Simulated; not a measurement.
The cell is an ordered 8-atom cell of In4As3N on the zincblende lattice (Pmm2); cell and atoms were relaxed with r2SCAN. Space group Pmm2 (No. 25), orthorhombic; conventional cell a = 4.115 Å, b = 8.326 Å, c = 5.753 Å, 24.64 Å³ an atom. N is surrounded by 4 In at 2.20–2.32 Å; In is surrounded by 2 N at 2.32 Å and 2 As at 2.63 Å; As is surrounded by 4 In at 2.59–2.63 Å; In is surrounded by 1 N at 2.20 Å and 3 As at 2.61–2.69 Å; As is surrounded by 4 In at 2.61–2.69 Å; In is surrounded by 4 As at 2.59–2.61 Å.

```cif
data_structure
_symmetry_space_group_name_H-M 'Pmm2'
_symmetry_Int_Tables_number 25
_cell_length_a 4.1150
_cell_length_b 8.3261
_cell_length_c 5.7535
_cell_angle_alpha 90.000
_cell_angle_beta 90.000
_cell_angle_gamma 90.000
_cell_volume 197.13
loop_
_atom_site_label
_atom_site_type_symbol
_atom_site_symmetry_multiplicity
_atom_site_Wyckoff_symbol
_atom_site_fract_x
_atom_site_fract_y
_atom_site_fract_z
_atom_site_occupancy
N1 N 1 a 0.00000 0.00000 0.00326 1
In1 In 1 c 0.50000 0.00000 0.81710 1
As1 As 2 h 0.50000 0.77060 0.50230 1
In2 In 2 g 0.00000 0.78447 0.22378 1
As2 As 1 b 0.00000 0.50000 0.00308 1
In3 In 1 d 0.50000 0.50000 0.72438 1
```

The questions ask for values computed with an electronic-structure code on this geometry. No magnetic order. The prototype was imposed, so other structures may be more stable.

Q: Is there a gap with r2SCAN, and of what kind?

A: With r2SCAN the bands overlap by 0.07 eV (counted from 1, band 51 peaks at Y and band 52 bottoms out at Γ–Z (0.20 of the way from Γ)): no gap.

Q: What does PBE give for the gap (6×4×4 mesh)?

A: With PBE the bands overlap by 0.12 eV (counted from 1, band 51 peaks at Y and band 52 bottoms out at Γ–Z (0.20 of the way from Γ)): no gap.

Q: How does the gap change from r2SCAN to PBE+SOC (6×4×4)?

A: With PBE+SOC the bands overlap by 0.06 eV (counted from 1, band 102 peaks at Y and band 103 bottoms out at Γ–Z (0.20 of the way from Γ)): no gap. Spin-orbit coupling itself accounts for +0.062 eV.

Only the levels marked +SOC include spin-orbit coupling.

Where bands overlap the cell is a metal at that level, and these k meshes limit energies, forces and stress. Overlaps of a few tenths of an eV in semilocal functionals can be an artefact that a hybrid or GW lifts.

Where an edge lies off the special points, it is a point of the mesh or the k point where a search put PBE's edge or least direct gap, reused for the other functionals, whose own edges may lie a little apart; PBE's own value is read along its path and can be a few hundredths of an eV high.

Run times: 5 timed runs behind this (inputs of 8 atoms) needed 22 s to 2 min of wall time each (median 84 s), on 4 threads of Arm Neoverse V2. Of these: r2SCAN single point, 22 s; PBE band structure, 27 s; PBE relaxation, 84 s; r2SCAN relaxation, 94 s. Launch command: `dft run input.yaml --threads 4 --pin off --max-ram 6451MiB --backend cpu --events-out ev --progress --plain --runs-dir out`. This isn't a like-for-like benchmark. The hosts were shared, and the program was a development build.
